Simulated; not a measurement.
A crystal relaxed with r2SCAN in a plane-wave code has space group Cmmm (No. 65) and a = 6.326 Å, b = 6.481 Å, c = 5.971 Å.

```tsv
atom	site	x	y	z
Ge	4l	0.5000	0.0000	0.2413
Ge	2a	0.0000	0.0000	0.0000
Xx	8o	0.2019	0.0000	0.2301
Xx	4i	0.5000	0.8043	0.0000
Zr	2d	0.0000	0.0000	0.5000
Xx	4j	0.5000	0.8202	0.5000
```

r2SCAN gives a direct gap of 2.66 eV at Γ. HSE06 gives a direct gap of 3.81 eV at Γ. Meshes: r2SCAN 6×6×4, HSE06 4×4×4. r2SCAN's ε∞ is 4.1, 4.2 and 4.6 along x, y and z.

Task: Which element is Xx?
A. Te
B. S
C. O
D. Se

Result: C. Xx is O: a 12-atom cell of ZrGe3O8 built on the rutile structure (relaxed group Cmmm). Ge is surrounded by 6 O at 1.89–1.93 Å; Ge is surrounded by 6 O at 1.88–1.97 Å; O is surrounded by 2 Ge at 1.88–1.89 Å and 1 Zr at 2.06 Å; O is surrounded by 3 Ge at 1.92–1.97 Å; Zr is surrounded by 6 O at 2.06–2.08 Å; O is surrounded by 2 Ge at 1.93 Å and 1 Zr at 2.08 Å.

No spin polarisation and no zero-point or thermal motion; the cell was built from a prototype and may be hypothetical.

Spin-orbit coupling is left out.

The meshes of the hybrids are coarse, so their gaps aren't converged to the digits shown.

For a response run the program warns that the ground state's bands aren't all converged, so ε∞ carries an extra error.

Timing: 7 timed runs behind this (inputs of 12 atoms) took 6.2 to 91 s of wall time each (median 14 s), on one NVIDIA H100 GPU, with 2 threads of AMD EPYC 7R13 (Zen 3). For example: r2SCAN single point, 7.4 s; r2SCAN relaxation, 14 s; HSE06 single point, 90 s. The times give a sense of scale, and aren't a controlled comparison. The hosts were shared with other jobs. The program was a development build.
